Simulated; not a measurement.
## Property card for ScGe₄

These are results of DFT PBE, scalar-relativistic, plane waves, PAW, not measurements.

Settings: cutoff 420 eV, Γ-centred mesh 8×8×8 on the computed 10-atom cell, Gaussian smearing of 0.10 eV; no spin polarisation.

The structure is relaxed at this level of theory with its symmetry kept, and needn't be the ground state of this composition.

Space group I4/mcm (No. 140), tetragonal, a = 8.289 Å, c = 6.426 Å. Sc is surrounded by 2 Sc at 3.21 Å, 8 Ge at 3.39 Å and 8 Ge at 3.72 Å; Ge has 4 Ge at 2.44–2.60 Å and 2 Sc at 3.39 Å.

| Property | Result |
| --- | --- |
| Volume per atom | 22.08 Å³ |
| Formation energy from the elements' standard states (uncorrected) | +0.160 eV/atom |
| Kohn–Sham band gap | none (metal) |
| Density of states at the Fermi level | 8.0 states/eV per cell |
| Orbital (Löwdin) character within 0.5 eV of the Fermi level | Sc 3d 52 %, Ge 4p 28 %, Ge 4s 12 % |
| Bader charge by site (e) | Sc (2 in the cell) 1.07, Ge (8 in the cell) -0.27 |

Another cell of ScGe4 relaxed alike, in P2, lies 233 meV/atom lower, so this cell isn't the stable form at this level.

The cell was found from a structure generator's guess, not taken from experiment. Löwdin shares on free-atom orbitals overweight diffuse shells.

Wall-clock times, where recorded: PBE single point (10 atoms), 6.8 min; PBE cell relaxation (2 runs, 5 to 10 atoms), 6.8 to 17 min each. They ran on one thread of Arm Neoverse V1. This isn't a like-for-like benchmark. The hosts were shared, so the times are rough. The program was a development build.
